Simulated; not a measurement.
**Relaxing an invented HfIn4SiO6 structure**

All numbers below come from DFT PBE, scalar-relativistic, plane waves, PAW. Cutoff 420 eV, Gaussian smearing, Γ-centred meshes. Cell and atoms relax first on a coarse mesh, the cell is then made exact in the group found at 0.06 to 0.08 Å, and last on a converged mesh; the steps can't lower the symmetry of their start. No spin polarisation.

The cell of HfIn4SiO6 is invented: species swapped into a database cell of Li4TiCrO6 (C2, No. 5), with In on the Li sites, Hf on the Ti sites and Si on the Cr sites. The dimensions are guesses.

```
Hf In Si O
1.0
     2.91109   -5.05876    0.00000
     2.91109    5.05876    0.00000
    -1.93900    0.00000    5.56504
Hf In Si O
1 4 1 6
Direct
  0.16824 0.83176 0.00000
  0.99982 0.00018 0.50000
  0.50425 0.49575 0.00000
  0.34270 0.65730 0.50000
  0.66575 0.33425 0.50000
  0.83622 0.16378 0.00000
  0.22318 0.21610 0.23239
  0.78390 0.77682 0.76761
  0.58299 0.92915 0.22387
  0.07085 0.41701 0.77614
  0.42428 0.06101 0.77199
  0.93899 0.57572 0.22801
```

Energies over the elements count from the elements' standard structures at the same level (O₂ as a molecule), with no fitted energy shifts.

Q: Where does the relaxation end?

A: The symmetry stays C2 (No. 5). The volume per atom grows by 15.5 %, from 13.7 to 15.8 Å³. The shortest distance goes from 2.24 Å (Si–O) to 1.85 Å (Si–O). The end is written in a standard setting, so origin, axes and order of atoms can differ from the start's. Conventional cell: a = 5.432 Å, b = 9.407 Å, c = 7.636 Å, β = 104.1°. Hf is surrounded by 6 O at 2.13–2.14 Å, 3 Si at 3.14 Å and 3 In at 3.14 Å; In on its first site has 2 O at 2.73 Å and 6 In at 3.12–3.18 Å; In on its second site is surrounded by 6 O at 2.23 Å, 3 Hf at 3.14 Å and 3 Si at 3.14 Å; around Si lie 6 O at 1.85 Å, 3 Hf at 3.14 Å and 3 In at 3.14 Å; around O on its first site lie 1 Si at 1.85 Å, 1 Hf at 2.13 Å, 1 In at 2.23 Å, 4 O at 2.45–2.71 Å and 1 In at 2.73 Å; 4 more sites not described.

```yaml
crystal:
  lattice:
    - [2.71586, -4.70357, 0.00000]
    - [2.71586, 4.70357, 0.00000]
    - [-1.85643, 0.00000, 7.40700]
  atoms:
    - { symbol: Hf, position: [0.78835, 0.21165, 0.00000] }
    - { symbol: In, position: [0.62175, 0.37825, 0.50000] }
    - { symbol: In, position: [0.45502, 0.54498, 0.00000] }
    - { symbol: In, position: [0.28407, 0.71593, 0.50000] }
    - { symbol: In, position: [0.95814, 0.04186, 0.50000] }
    - { symbol: Si, position: [0.12168, 0.87832, 0.00000] }
    - { symbol: O, position: [0.06219, 0.11415, 0.86666] }
    - { symbol: O, position: [0.88585, 0.93781, 0.13334] }
    - { symbol: O, position: [0.79490, 0.53784, 0.86663] }
    - { symbol: O, position: [0.46216, 0.20510, 0.13337] }
    - { symbol: O, position: [0.15352, 0.62879, 0.13333] }
    - { symbol: O, position: [0.37121, 0.84648, 0.86667] }
```

Q: How does it come out in energy, and is it a metal?

A: The formation energy is −1.74 eV/atom and the gap on the 8×8×4 mesh of the 12-atom cell is 0 eV (a metal).

A negative formation energy is needed for stability but isn't enough: competing phases decide.

The last run used Gaussian smearing of 0.10 eV. Spin–orbit coupling, which can matter for Hf, is left out. A later test with randomly moved atoms came back to the same energy, though modes that don't fit the test's cell weren't probed.

Cost: 3 of the runs behind this (PBE cell relaxation; inputs of 12 atoms) took 3.8 to 9.6 min of wall time each, on one thread of Intel Xeon Platinum 8175M (Skylake/Cascade Lake). Launch command: `dft run input.yaml --threads 1 --pin off --max-ram 2560MiB --backend cpu --events-out ev --progress --plain --runs-dir out`. The hosts were shared with other jobs. The program was a development build.
